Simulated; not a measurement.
**What DFT gives for Ti₂CS**

```xyz
8
Lattice="1.5868 2.7128 -0.0469 -1.6508 2.7498 -0.0387 -0.0286 -0.1725 11.2245" Properties=species:S:1:pos:R:3 pbc="T T T"
Ti    0.0684    1.6623    1.1832
Ti   -0.0862    3.4785    6.6432
Ti   -0.0168    1.7899    4.4577
Ti   -0.1410    3.3976   10.0499
C    -1.5639    2.8958    0.0097
C     1.4245    2.6546    5.5607
S    -0.0045    3.4025    2.9194
S    -0.0546    1.6873    8.3641
```

Level: r2SCAN, collinear spin; 500 eV; 6×6×2 Γ-centred mesh; fermi-dirac occupations (width 0.1 eV); the program, fixed geometry.

The state carries no moments; the state need not be the lowest.

Forces: The largest is on C5: 4.30 eV/Å, components (-1.29, -4.08, -0.49). It makes 146° with the line to a nearest neighbour, Ti1 at 1.89 Å, pointing away from it.
Stress: The pressure is 6.1 GPa (compression positive), so with the atoms held at these fractions the cell would first expand; the forces are large, so a full relaxation may end otherwise. The principal stresses -2.0, 4.1, 16.0 GPa differ, so its shape would change too.
Formation energy: -1.26 eV an atom against the elements' usual phases (free molecules for gases, crystals otherwise, with no correction for O₂ or N₂), so it is bound against them; other compounds may still compete. Relaxing would lower it.
Contacts: Ti–C at 1.89 Å: least valence density 0.90 e/Å³ and ELF 0.39 there. Ti–S at 2.23 Å: least valence density 0.61 e/Å³ and ELF 0.30 there. These are pseudo-fields; inside the PAW spheres they differ from the all-electron ones.
Electronic structure: It is a metal, with about 0.76 states/eV a cell as the mean within 0.25 eV of the Fermi level, mostly Ti d (90 %).
Charges: Bader charges in e: Ti +1.64, C -1.98, S -1.30. In the mean Ti gives up most and C takes most.

Origin: a strained cell with displaced atoms, so it need not be a known compound. Caveats: the input typed no starting moments; the k mesh is coarse if the cell is a metal; atoms or cell far from equilibrium.

Timing: the run behind this (8 atoms in its input) took 4.1 min on one thread (processor not recorded). The program was a development build.
